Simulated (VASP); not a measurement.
# Si8H in VASP: work function with PBEsol

Aim: the work function of Si8H with PBEsol.

Program: VASP 6.6.1. These are calculated values, not measurements. Logs are shortened: lines on timing, memory, paths and dates and some standing lists are left out, and cuts for length are marked.

### 1 The structure

The cell holds a slab with vacuum, 9 atoms: a = 3.844 Å, b = 3.844 Å, c = 30.518 Å, α = 90.00°, β = 90.00°, γ = 120.00°.

The cell was built by a generator and needn't be a form met in nature.

### 2 Work function, PBEsol

The input, INCAR:

```
PREC     = Accurate       # precision mode
ENCUT    = 520            # plane-wave cutoff, eV
EDIFF    = 1E-6           # SCF threshold, eV
ISMEAR   = 0              # smearing method
SIGMA    = 0.05           # smearing width, eV
LREAL    = False          # projectors in reciprocal space
LASPH    = True           # aspherical terms in the spheres
NELM     = 60             # most SCF steps
ALGO     = Normal         # electronic algorithm
ISIF     = 2              # what is computed and relaxed
LWAVE    = False          # write WAVECAR
LCHARG   = True           # write CHGCAR
LDIPOL   = True         
IDIPOL   = 3            
DIPOL    = 0.5 0.5 0.501
GGA      = PS             # functional
LVHAR    = True         
LVACPOTAV= True         
KPAR     = 2
```

The input, KPOINTS:

```
regular mesh
0
Gamma
  10 10 1
```

The input, POSCAR:

```
Si8H                                    
1.0
    3.8436203400      0.0000000000      0.0000000000
   -1.9218101200      3.3286729000      0.0000000000
    0.0000000000      0.0000000000     30.5182783600
  Si              H             
     8     1
Direct
     1.0000000000000000    1.0000000000000000    0.3588181627470116
     0.6666669999999968    0.3333330000000032    0.3836835180895939
     0.6666669999999968    0.3333330000000032    0.4607052182404665
     0.3333330000000032    0.6666669999999968    0.4863734571669823
     0.3333330000000032    0.6666669999999968    0.5637034011890071
     0.0000000000000000    0.0000000000000000    0.5889055737012652
     0.0000000000000000    1.0000000000000000    0.6665825459146222
     0.6666669999999968    0.3333330000000032    0.6867564501213402
     0.0000000000000000    1.0000000000000000    0.3094026128297045
```

Potentials or basis: VASP PAW PBE potentials, release 64 (Si, H).

On the command line:

```bash
cat potpaw_PBE.64/Si/POTCAR potpaw_PBE.64/H/POTCAR > POTCAR
mpirun -np 2 vasp_std > vasp.out
```

OUTCAR:

```text
PREC = Accurate
   ENCUT = 520
   EDIFF = 1E-6
   ISMEAR = 0
   LREAL = False
   LASPH = True
   NELM = 60
   ISIF = 2
   GGA = PS

 ion  position               nearest neighbor table
   1  0.000  0.000  0.359-   9 1.51   2 2.35   2 2.35   2 2.35
   2  0.667  0.333  0.384-   1 2.35   1 2.35   1 2.35   3 2.35
   3  0.667  0.333  0.461-   2 2.35   4 2.35   4 2.35   4 2.35
   4  0.333  0.667  0.486-   3 2.35   3 2.35   3 2.35   5 2.36
   5  0.333  0.667  0.564-   6 2.35   6 2.35   6 2.35   4 2.36
   6  0.000  0.000  0.589-   5 2.35   5 2.35   5 2.35   7 2.37
   7  0.000  0.000  0.667-   8 2.30   8 2.30   8 2.30   6 2.37
   8  0.667  0.333  0.687-   7 2.30   7 2.30   7 2.30
   9  0.000  0.000  0.309-   1 1.51

  LATTYP: Found a hexagonal cell.
 ALAT       =     3.8436203400
 C/A-ratio  =     7.9399825322

  Lattice vectors:

 A1 = (   3.8436203400,   0.0000000000,   0.0000000000)
 A2 = (  -1.9218101200,   3.3286729000,   0.0000000000)
 A3 = (   0.0000000000,   0.0000000000,  30.5182783600)

Analysis of symmetry for initial positions (statically):
=====================================================================
 Subroutine PRICEL returns:
 Original cell was already a primitive cell.

 Routine SETGRP: Setting up the symmetry group for a
 hexagonal supercell.

 Subroutine GETGRP returns: Found  6 space group operations
 (whereof  6 operations were pure point group operations)
 out of a pool of 24 trial point group operations.

The static configuration has the point symmetry C_3v.

Analysis of symmetry for dynamics (positions and initial velocities):
=====================================================================
 Subroutine PRICEL returns:
 Original cell was already a primitive cell.

 Routine SETGRP: Setting up the symmetry group for a
 hexagonal supercell.

 Subroutine GETGRP returns: Found  6 space group operations
 (whereof  6 operations were pure point group operations)
 out of a pool of 24 trial point group operations.

The dynamic configuration has the point symmetry C_3v.

 Subroutine INISYM returns: Found  6 space group operations
 (whereof  6 operations are pure point group operations),
 and found     1 'primitive' translations

----------------------------------------------------------------------------------------

                                     Primitive cell

  volume of cell :     390.4556

  direct lattice vectors                    reciprocal lattice vectors
     3.843620340  0.000000000  0.000000000     0.260171378  0.150210009  0.000000000
    -1.921810120  3.328672900  0.000000000     0.000000000  0.300420026  0.000000000
     0.000000000  0.000000000 30.518278360     0.000000000  0.000000000  0.032767248

  length of vectors
     3.843620340  3.843620352 30.518278360     0.300420027  0.300420026  0.032767248

  position of ions in fractional coordinates (direct lattice)
     0.000000000  0.000000000  0.358818163
     0.666667000  0.333333000  0.383683518
     0.666667000  0.333333000  0.460705218
     0.333333000  0.666667000  0.486373457
     0.333333000  0.666667000  0.563703401
     0.000000000  0.000000000  0.588905574
     0.000000000  0.000000000  0.666582546
     0.666667000  0.333333000  0.686756450
     0.000000000  0.000000000  0.309402613

  ion indices of the primitive-cell ions
   primitive index   ion index
                 1           1
                 2           2
                 3           3
                 4           4
                 5           5
                 6           6
                 7           7
                 8           8
                 9           9

----------------------------------------------------------------------------------------

 KPOINTS: regular mesh

Automatic generation of k-mesh.
 Grid dimensions read from file:
 generate k-points for:   10   10    1

 Generating k-lattice:

  Cartesian coordinates                     Fractional coordinates (reciprocal lattice)
     0.026017138  0.015021001  0.000000000     0.100000000  0.000000000  0.000000000
     0.000000000  0.030042003  0.000000000     0.000000000  0.100000000  0.000000000
     0.000000000  0.000000000  0.032767248     0.000000000  0.000000000  1.000000000

  Length of vectors
     0.030042003  0.030042003  0.032767248

  Shift w.r.t. Gamma in fractional coordinates (k-lattice)
     0.000000000  0.000000000  0.000000000

 Subroutine IBZKPT returns following result:
 ===========================================

 Found     14 irreducible k-points:

 Following reciprocal coordinates:
            Coordinates               Weight
  0.000000  0.000000  0.000000      1.000000
  0.100000  0.000000  0.000000      6.000000
  0.200000  0.000000  0.000000      6.000000
  0.300000 -0.000000  0.000000      6.000000
  0.400000 -0.000000  0.000000      6.000000
  0.500000 -0.000000  0.000000      3.000000
  0.100000  0.100000  0.000000      6.000000
  0.200000  0.100000  0.000000     12.000000
  0.300000  0.100000  0.000000     12.000000
  0.400000  0.100000  0.000000     12.000000
  0.200000  0.200000  0.000000      6.000000
  0.300000  0.200000  0.000000     12.000000
  0.400000  0.200000  0.000000      6.000000
  0.300000  0.300000  0.000000      6.000000
   k-points           NKPTS =     14   k-points in BZ     NKDIM =     14   number of bands    NBANDS=     21
   number of dos      NEDOS =    301   number of ions     NIONS =      9
   total plane-waves  NPLWV = 216000
   dimension x,y,z NGX =    30 NGY =   30 NGZ =  240
   dimension x,y,z NGXF=    60 NGYF=   60 NGZF=  480
   ions per type =               8   1
   NGX,Y,Z   is equivalent  to a cutoff of  12.98, 12.98, 13.07 a.u.
   NGXF,Y,Z  is equivalent  to a cutoff of  25.95, 25.95, 26.15 a.u.
 SYSTEM =  unknown system
   PREC   = accura    normal or accurate (medium, high low for compatibility)
   ISTART =      0    job   : 0-new  1-cont  2-samecut
   ICHARG =      2    charge: 1-file 2-atom 10-const
   ISPIN  =      1    spin polarized calculation?
   LNONCOLLINEAR =      F non collinear calculations
   LSORBIT =      F    spin-orbit coupling
   LASPH  =      T    aspherical Exc in radial PAW
   ENCUT  =  520.0 eV  38.22 Ry    6.18 a.u.   7.15  7.15 56.74*2*pi/ulx,y,z
   NELM   =     60;   NELMIN=  2; NELMDL= -5     # of ELM steps
   EDIFF  = 0.1E-05   stopping-criterion for ELM
   LREAL  =      F    real-space projection
   EDIFFG = 0.1E-04   stopping-criterion for IOM
   NSW    =      0    number of steps for IOM
   IBRION =     -1    ionic relax: 0-MD 1-quasi-New 2-CG
   NFREE  =      0    steps in history (QN), initial steepest desc. (CG)
   ISIF   =      2    stress and relaxation
   ISYM   =      2    0-nonsym 1-usesym 2-fastsym
   POTIM  = 0.5000    time-step for ionic-motion
   TEBEG  =    0.0;   TEEND  =   0.0 temperature during run
   PSTRESS=    0.0 pullay stress
   NELECT =      33.0000    total number of electrons
   NUPDOWN=      -1.0000    fix difference up-down
   EMIN   =  10.00;   EMAX   =-10.00  energy-range for DOS
   EFERMI =   0.00;   METHOD = LEGACY
   ISMEAR =     0;   SIGMA  =   0.05  broadening in eV -4-tet -1-fermi 0-gaus
   EFERMI_NEDOS =   21; number of points for ismear=-14 and -15
   IALGO  =     38    algorithm
   IMIX   =      4    mixing-type and parameters
     AMIX     =   0.40;   BMIX     =  1.00
     AMIX_MAG =   1.60;   BMIX_MAG =  1.00
  volume/ion in A,a.u.               =      43.38       292.77
  Fermi-wavevector in a.u.,A,eV,Ry     =   0.718437  1.357650  7.022678  0.516152
  Thomas-Fermi vector in A             =   1.807375
   LORBIT       =      0    0 simple, 1 ext, 2 COOP (PROOUT), +10 PAW based schemes
   GGA     = PS    functional components
   LHFCALC =     F    Hartree Fock is set to
   AEXX    =    0.0000 exact exchange contribution
   IVDW    =     0    specifies the selected vdW correction
   LEPSILON=     F    determine dielectric tensor
   LRPA    =     F    only Hartree local field effects (RPA)
 non-spin polarized calculation
 Gauss-broadening in eV      SIGMA  =   0.05
  energy-cutoff  :      520.00
  volume of cell :      390.46
 maximum number of plane-waves:     10575
 NGX is ok and might be reduce to    30
   NGX = 15   NGY = 15   NGZ =113

 dipolmoment           0.000000      0.000000     -0.011395 electrons x Angstroem

 number of electron      33.0000002 magnetization

 dipolmoment           0.000000      0.000000      0.016926 electrons x Angstroem

 Free energy of the ion-electron system (eV)
  ---------------------------------------------------
  ext. energy  EPLUGINS =         0.00000000
  ---------------------------------------------------
  free energy    TOTEN  =       -47.77062256 eV

  energy without entropy =      -47.76579715  energy(sigma->0) =      -47.76820985

 E-fermi :  -0.1719     XC(G=0):  -4.4614

 val. band max:       -0.2363318339   @ k =   0.3000   0.2000   0.0000
 cond. band min:      -0.1691492644   @ k =   0.3000  -0.0000   0.0000
 fundamental gap:      0.0671825695
 Fermi energy:        -0.1719011132

 k-point     1 :       0.0000    0.0000    0.0000
  band No.  band energies     occupation
      1     -12.2062      2.00000
      2     -11.7739      2.00000
      3     -11.0703      2.00000
      4     -10.3079      2.00000
      5      -6.9583      2.00000
      6      -5.6657      2.00000
[... 13 lines left out ...]
     20       1.8524      0.00000
     21       2.4404      0.00000

 k-point     2 :       0.1000    0.0000    0.0000
  band No.  band energies     occupation
      1     -12.0898      2.00000
      2     -11.6584      2.00000
      3     -10.9559      2.00000
      4     -10.1927      2.00000
      5      -6.9055      2.00000
      6      -5.6260      2.00000
[... 13 lines left out ...]
     20       2.1387      0.00000
     21       2.4221      0.00000
[... 247 lines left out ...]
      5      -7.8471      2.00000
      6      -7.2055      2.00000
[... 13 lines left out ...]
     20       2.4150      0.00000
     21       2.7898      0.00000

 k-point    14 :       0.3000    0.3000    0.0000
  band No.  band energies     occupation
      1      -9.4530      2.00000
      2      -9.2059      2.00000
      3      -8.8671      2.00000
      4      -8.3961      2.00000
      5      -7.8048      2.00000
      6      -7.3126      2.00000
[... 13 lines left out ...]
     20       2.3285      0.00000
     21       3.2743      0.00000

------------------------ aborting loop because EDIFF is reached ----------------------------------------

  FORCE on cell =-STRESS in cart. coord.  units (eV):
  Direction    XX          YY          ZZ          XY          YZ          ZX
  --------------------------------------------------------------------------------------
  -------------------------------------------------------------------------------------
  Total        0.6679469      0.6679469     -0.0169927      0.0000000      0.0000000     -0.0000000
  in kB        2.7408222      2.7408223     -0.0697272      0.0000000      0.0000000     -0.0000000
  external PRESSURE =       1.8039724 kB  Pullay stress =       0.0000000 kB

 VOLUME and BASIS-vectors are now :
 -----------------------------------------------------------------------------
  energy-cutoff  :      520.00
  volume of cell :      390.46
      direct lattice vectors                 reciprocal lattice vectors
     3.843620340  0.000000000  0.000000000     0.260171378  0.150210009  0.000000000
    -1.921810120  3.328672900  0.000000000     0.000000000  0.300420026  0.000000000
     0.000000000  0.000000000 30.518278360     0.000000000  0.000000000  0.032767248

 POSITION                                       TOTAL-FORCE (eV/Angst)
 -----------------------------------------------------------------------------------
      0.00000      0.00000     10.95051         0.000000     -0.000000     -0.004989
      1.92181      1.10956     11.70936         0.000000      0.000000      0.007742
      1.92181      1.10956     14.05993        -0.000000      0.000000     -0.002030
     -0.00000      2.21912     14.84328         0.000000      0.000000     -0.001406
     -0.00000      2.21912     17.20326        -0.000000     -0.000000      0.005959
      0.00000      0.00000     17.97238         0.000000      0.000000     -0.002881
      0.00000      0.00000     20.34295        -0.000000      0.000000     -0.002002
      1.92181      1.10956     20.95862        -0.000000      0.000000      0.001211
      0.00000      0.00000      9.44244         0.000000      0.000000     -0.001605
 -----------------------------------------------------------------------------------
    total drift:                               -0.000066      0.000038     -0.000112

  FREE ENERGIE OF THE ION-ELECTRON SYSTEM (eV)
  ---------------------------------------------------
  free  energy   TOTEN  =       -47.7706225606 eV

  energy  without entropy=      -47.7657971451  energy(sigma->0) =      -47.76820985

 vacuum level on the upper side and lower side of the slab         4.449         4.209
```

Run time: 4.5 min. Hardware: 2 MPI ranks of Intel Xeon Platinum 8175M at 2.50GHz (Skylake/Cascade Lake), shared host; peak memory 0.51 GiB.

What came out:

* Free energy: -47.7706 eV
* Largest force: 0.008 eV/Å
* Band gap on the k mesh: none (metal or under the smearing width)
* Work function of the upper face: 4.62 eV
* Work function of the lower face: 4.38 eV

Forces in eV/Å, atoms in the order of the input:
```
Si   0.000  0.000 -0.005
Si   0.000  0.000  0.008
Si   0.000  0.000 -0.002
Si   0.000  0.000 -0.001
Si   0.000  0.000  0.006
Si   0.000  0.000 -0.003
Si   0.000  0.000 -0.002
Si   0.000  0.000  0.001
H    0.000  0.000 -0.002
```

Caveat: the PAW data sets were made with another functional, which shifts forces and pressure a little.
